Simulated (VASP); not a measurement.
# MoSi₃₁C₃₂: zero-field splitting by spin-spin coupling

MoSi₃₁C₃₂, defect, 64 atoms in the cell. PBE, spin-spin zero-field splitting; PAW potentials Si, C, Mo_sv (PBE set).

Spin moment (muB): 2.

## Input

INCAR.step1:
```
PREC     = Accurate       # precision mode
ENCUT    = 450            # plane-wave cutoff, eV
EDIFF    = 1E-6           # SCF threshold, eV
NELM     = 200            # most SCF steps
ALGO     = Normal         # electronic algorithm
ISMEAR   = 0              # smearing method
SIGMA    = 0.01           # smearing width, eV
LREAL    = Auto         
LASPH    = True           # aspherical terms in the spheres
LMAXMIX  = 4              # l up to which the mixer works
LORBIT   = 11             # projections on sites
LWAVE    = True           # write WAVECAR
LCHARG   = False          # write CHGCAR
GGA      = PE             # functional
ISYM     = 0            
ISPIN    = 2              # spin polarisation
MAGMOM   = 0.0312 0.0312 0.0312 0.0312 0.0312 0.0312 0.0312 0.0312 0.0312 0.0312 0.0312 0.0312 0.0312 0.0312 0.0312 0.0312 0.0312 0.0312 0.0312 0.0312 0.0312 0.0312 0.0312 0.0312 0.0312 0.0312 0.0312 0.0312 0.0312 0.0312 0.0312 0.0312 0.0312 0.0312 0.0312 0.0312 0.0312 0.0312 0.0312 0.0312 0.0312 0.0312 0.0312 0.0312 0.0312 0.0312 0.0312 0.0312 0.0312 0.0312 0.0312 0.0312 0.0312 0.0312 0.0312 0.0312 0.0312 0.0312 0.0312 0.0312 0.0312 0.0312 0.0312 0.0312 # initial moments
NBANDS   = 157            # bands
IBRION   = 2              # ionic algorithm
NSW      = 80             # ionic steps
EDIFFG   = -0.01          # ionic threshold
NUPDOWN  = 2              # fixed moment
```

INCAR.step2, as INCAR.step1 but for:
```
- LREAL = Auto
- LASPH = True
- LWAVE = True
- LCHARG = False
- ISYM = 0
- IBRION = 2
- NSW = 80
- EDIFFG = -0.01
+ ISYM = 3
+ LASPH = T
+ LCHARG = F
+ LDMATRIX = T
+ LREAL = F
+ LWAVE = F
+ PRECFOCK = Fast
```

KPOINTS:
```
k-points
0
Gamma
  1 1 1
```

POSCAR.step1:
```
Si31MoC32
1.0
    8.7600000000      0.0000000000      0.0000000000
    0.0000000000      8.7600000000      0.0000000000
    0.0000000000      0.0000000000      8.7600000000
Si C Mo
31 32 1
Direct
    0.0001607800      0.2509134800      0.2492637400
    0.2486718300      0.0011444900      0.2512615900
    0.2504224600      0.2493050400      0.0004643400
    0.0001247800      0.0009562000      0.4985740700
    0.0001327200      0.2498184200      0.7487332400
    0.2502461700      0.0000398600      0.7495315500
    0.2504520900      0.2483803700      0.4999387700
    0.0004924800      0.5003242200      0.0012288000
   -0.0013711300      0.7482786800      0.2502729100
    0.2505195800      0.5024198900      0.2507039000
    0.2490023400      0.7509201300     -0.0009653300
   -0.0016961600      0.5029784300      0.5003719500
    0.0008161500      0.7506433200      0.7520685800
    0.2503243200      0.5013900700      0.7488273000
    0.2484107800      0.7516284900      0.5016836300
    0.5005830200      0.0002580700      0.0001897000
    0.4992144300      0.2517564400      0.2507521500
    0.7505775200      0.0004293700      0.2511962500
    0.7505764900      0.2508508700     -0.0013344000
    0.5005822300      0.0024968100      0.4994080800
    0.4998529400      0.2510182000      0.7510928100
    0.7507128200     -0.0018465800      0.7505727500
    0.7486487700      0.2490585600      0.5006256300
    0.4996623000      0.5009242300      0.0035937700
    0.5008871900      0.7508251700      0.2489774800
    0.7492660200      0.4987857700      0.2493920100
    0.7487537100      0.7492469300     -0.0002382700
    0.4988577900      0.4983800300      0.4984458200
    0.5005181700      0.7500682000      0.7511711600
    0.7511922800      0.4996111400      0.7507648900
    0.7483555700      0.7526061900      0.5013646200
    0.1247545300      0.1236721500      0.1254338500
    0.1228652100      0.3741103900      0.3758547500
    0.3750861300      0.1244395400      0.3760853200
    0.3738143400      0.3753250000      0.1244316400
    0.1240326800      0.1255289900      0.6238665800
    0.1271712400      0.3743325200      0.8772714800
    0.3737511700      0.1256917300      0.8736306200
    0.3734690400      0.3751823100      0.6257734700
    0.1235453600      0.6263517700      0.1240895000
    0.1251498000      0.8754335400      0.3756788600
    0.3729477000      0.6268476700      0.3756413200
    0.3745141600      0.8738308700      0.1230661300
    0.1234458600      0.6256220800      0.6246106500
    0.1237083200      0.8743984800      0.8767855200
    0.3746225200      0.6243328200      0.8765417900
    0.3755272700      0.8750505500      0.6243061900
    0.6232278400      0.1236637600      0.1244515300
    0.6247492900      0.3754066700      0.3756298700
    0.8752544800      0.1252516100      0.3738498600
    0.8725402300      0.3744053900      0.1239107900
    0.6242549900      0.1246865800      0.6235803600
    0.6237322900      0.3748854800      0.8751321600
    0.8742511400      0.1255688200      0.8747494800
    0.8738357200      0.3750465000      0.6271488700
    0.6242295400      0.6263312100      0.1265728000
    0.6267102300      0.8740609300      0.3773006600
    0.8751328200      0.6247102900      0.3747370500
    0.8756867300      0.8750583600      0.1247980600
    0.6264652800      0.6241749300      0.6238092000
    0.6259053700      0.8758031900      0.8762488300
    0.8737760300      0.6262344700      0.8755502500
    0.8770120700      0.8735750100      0.6252491300
   -0.0003168600     -0.0018148000     -0.0008160800
```

Commands (each step's output is kept before the next begins):
```
cat potpaw_PBE.64/Si/POTCAR potpaw_PBE.64/C/POTCAR potpaw_PBE.64/Mo_sv/POTCAR > POTCAR
cp INCAR.step1 INCAR
cp POSCAR.step1 POSCAR
mpirun -np 4 vasp_gam > vasp.out
cp CONTCAR POSCAR
rm WAVECAR CHG
cp INCAR.step2 INCAR
mpirun -np 4 vasp_gam > vasp.out
```

## Result

- D (MHz): 1392
- D (cm^-1): 0.046
- E (MHz): 10

Limits: The spin-orbit part of D isn't included; other total spins weren't compared; the defect repeats every 8.8 Å, so neighbours still act on it.

VASP 6.6.1 took 628 s on 4 cores (Intel Xeon 6975P-C (Granite Rapids)), a shared host.
